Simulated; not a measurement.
# VCo$_{3}$ in the program, single run

Run with:

```bash
dft run input.yaml --threads 1 --pin off --max-ram 2560MiB --backend cpu --events-out ev --progress --plain --runs-dir out
```

input.yaml:

```yaml
crystal:
  lattice:
    - [5.126462, 0.0, 0.0]
    - [-2.563231, 4.439649, 0.0]
    - [0.0, 0.0, 4.114075]
  atoms:
    - { symbol: V, position: [0.3333, 0.6667, 0.25], spin: 2.0 }
    - { symbol: V, position: [0.6666, 0.3333, 0.75] }
    - { symbol: Co, position: [0.8373, 0.6746, 0.25] }
    - { symbol: Co, position: [0.1627, 0.8373, 0.75] }
    - { symbol: Co, position: [0.3254, 0.1627, 0.25] }
    - { symbol: Co, position: [0.1627, 0.3254, 0.75] }
    - { symbol: Co, position: [0.8373, 0.1627, 0.25] }
    - { symbol: Co, position: [0.6746, 0.8373, 0.75] }
  symmetry: { tolerance: 0.0003 }
kpoints:
  mp_grid: { grid: [4, 4, 5], shift: [0, 0, 0] }
scf:
  occupations: { method: fermi_dirac }
  max_iter: 60
hamiltonian:
  pseudopotentials: { kind: paw }
  xc: pbesol
basis:
  ecutwfc: 420
output:
  forces: true
  stress: true
  eigenvalues: true
```

Origin of the cell: a known structure type with other elements, at an estimated volume, so it need not be a known compound.

Output:

```
Error: inconsistent input (magnetization.spin_polarized): false but per-atom `spin:`, `per_species`, `initial_magnetization`, `magnetic_field`, or `spin_locking` is set
```

Question: Why did it fail?

Answer: It holds a moment without spin polarisation: `magnetization` left out; `crystal.atoms[0].spin` typed as 2.0. The input was rejected before any iteration.

Run time: the run behind this (8 atoms in its input) lasted 0.03 s of wall time on one thread of Intel Xeon 6975P-C (Granite Rapids). The host was shared, so the time is rough. The program was a development build.
